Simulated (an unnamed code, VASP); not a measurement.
## Two plane-wave programs on Ga2AsP

```xyz
4
Lattice="1.9649 1.1345 6.4200 -1.9649 1.1345 6.4200 0.0000 -2.2689 6.4200" Properties=species:S:1:pos:R:3 pbc="T T T"
P     0.0000    0.0000   -0.0010
As    0.0000    0.0000    9.6323
Ga    0.0000    0.0000   12.0834
Ga    0.0000    0.0000    2.3601
```

Alike in both runs: task single point; functional LDA; k mesh 8 × 8 × 8; no spin polarisation.

```csv
,VASP,unnamed code
version,VASP 6.6.1,unnamed code
potentials or method,"VASP PAW LDA potentials, release 64 (P, As, Ga_d)","plane waves, PAW"
plane-wave cutoff (eV),520,420
occupations,"gaussian, width 0.01 eV",fixed
valence electrons in the cell,36,46
```

```csv
,VASP,unnamed code,unnamed code less VASP
gap on the k mesh at the Fermi level (eV),0.83,0.80,-0.030
```

The two sets of potentials don't hold the same shells in valence.

A k mesh can miss the band edges. As with any semilocal functional, this LDA gap is likely too small.

Run times:

|  | VASP | unnamed code |
| --- | --- | --- |
| wall time | not given | 214 s |
| run on | 1 core | 4 threads |
| processor | Intel Xeon 6975P-C (Granite Rapids) | Arm Neoverse N1 |
| launch command | `mpirun -np 1 vasp_std > vasp.out` | `dft run input.yaml --threads 4 --pin off --max-ram 3686MiB --backend cpu --events-out ev --progress --plain --runs-dir out` |

Each run was timed once on a shared host, so it is rough. A run may also have computed things that aren't shown. The unnamed code was a development build. These times show the scale of the cost.
